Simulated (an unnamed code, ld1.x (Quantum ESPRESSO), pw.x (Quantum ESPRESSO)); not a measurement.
# iridium: does the TM potential hold in the solid?

```json
{
 "Element": "Ir (Z = 77)",
 "Generator": "ld1.x (Quantum ESPRESSO) 7.5",
 "Type": "norm-conserving Troullier–Martins (Kleinman–Bylander form)",
 "Functional": "PBE",
 "Relativity": "scalar-relativistic",
 "Frozen core": "[Xe] 4f14",
 "Valence charge": "9",
 "Reference configuration": "5d7 6s1.5 6p0 (charge +0.5)",
 "Partial waves": "6p (bound, empty): rc 2.35 bohr; 5d (bound): rc 1.25 bohr; 6s (bound): rc 2.05 bohr",
 "Local potential": "the s channel",
 "Core correction": "a·sin(br)/r model core inside 0.90 bohr"
}
```

Crystal test: bcc Ir in pw.x 7.5, no spin, 15³ k-points, Fermi–Dirac smearing 0.01 Ry, cutoffs 85/340 Ry. The reference is all-electron LAPW (unnamed code) with the same functional, mesh and smearing; V0 and B0 come from Birch–Murnaghan fits to the pressures at five volumes. Errors are pseudo minus all-electron; Δ is the rms difference of the E(V) curves that follow from these fits, minima aligned, over ±6 % about the mean V0. Mesh and smearing are coarse, so the numbers serve the comparison and aren't converged zero-temperature values; the lattice is a test structure that the element need not adopt.

All-electron: a0 = 3.113 Å (V0 = 15.09 Å³/atom), B0 = 303.1 GPa.

Problem. How far does the potential miss the all-electron equation of state?

Solution. mean pressure error (GPa): +10.60; a0 (Å): 3.148; a0 error (%): +1.12; B0 error (%): -3.5; Δ (meV/atom): 33.5. This is a poor potential for the solid.

```csv
V (Å³/atom),P all-electron (GPa),P pseudo (GPa)
14.401,15.87,28.91
14.780,6.56,18.13
15.159,-1.43,9.00
15.538,-8.29,1.16
15.917,-14.17,-5.64
```

Problem. At the middle volume, how do free energy and pressure move when the wave cutoff is lowered (ecutrho kept at four times it)?

Solution.

| cutoff (Ry) | shift of F (meV/atom) | shift of P (GPa) |
| --- | --- | --- |
| 38 | +87.7 | -4.45 |
| 51 | +6.8 | +0.01 |
| 68 | +2.6 | -2.49 |

The run at the middle volume (120 k-points, 8 iterations) took about 18 s on one core of a shared host (Neoverse-V1, 32 threads, 247 GiB, load 7).
